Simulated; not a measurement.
LuPO₄ (scheelite start) from one functional to the next

The compound was started in one structure type and brought to zero pressure at each level (plane-wave PAW code unnamed, Gaussian smearing of 0.05 eV, scalar-relativistic unless SOC, spin–orbit coupling, is named).

Whether the compound forms in this structure isn't claimed.

The cell at PBE (neighbours within 15 % of each site's shortest distance, so a longer bond may be listed from one end only): Symmetry: I4_1/a, No. 88, tetragonal system. The conventional cell has a = 4.803 Å, b = 4.803 Å, c = 11.160 Å, α = 90.00°, β = 90.00°, γ = 90.00°. Around P (site symmetry -4) lie 4 O at 1.56 Å. Around Lu (site symmetry -4) lie 8 O at 2.31 to 2.40 Å. O (site symmetry 1) has 1 P at 1.56 Å as nearest neighbours.

```tsv
level	cutoff (eV)	k-mesh	final group	a (Å)	c (Å)	V (Å³/atom)	gap (eV)	B0 (GPa)	E_f (eV/atom)
PBE	420	8×8×8	I4_1/a	4.803	11.160	10.73	5.81	155	-2.87
r²SCAN	500	6×6×6	I4_1/a	4.763	11.003	10.40	6.59	180	-3.19
```

Volumes against PBE: r²SCAN −3.1 %. r²SCAN widens the gap by 0.77 eV over PBE, as meta-GGAs in the generalised Kohn–Sham scheme often do. The formation energy spans 0.32 eV/atom over the functionals (r²SCAN lowest, PBE highest); the spread holds the functional's effect on the elements as well as on the compound.

The heavy elements are treated without spin–orbit coupling. All functionals run on datasets generated with PBE. Gaps are (generalised) Kohn–Sham gaps. E_f is the formation energy from the elements run alike, at 0 K, without zero-point energy or any correction for the binding of gas molecules or dispersion between the molecules, chains or layers of the solid elements; it is good to about 0.01 eV/atom as a calculation.

All runs used the PAW datasets of the set soft_2.

Wall-clock times with 12 atoms in the input, where recorded: r2SCAN single point, 50 s; r2SCAN fixed-volume relaxation (5 runs), 40 to 75 s each; PBE single point, 67 s; PBE fixed-volume relaxation (7 runs), 48 s to 2 min each. They ran on 4 threads of Arm Neoverse V2 or Intel Xeon Platinum 8259CL (Skylake/Cascade Lake). Launch command: `dft run input.yaml --threads 4 --pin off --max-ram 8192MiB --backend cpu --events-out ev --progress --plain --runs-dir out`. This isn't a like-for-like benchmark. The hosts were shared, and the program was a development build.
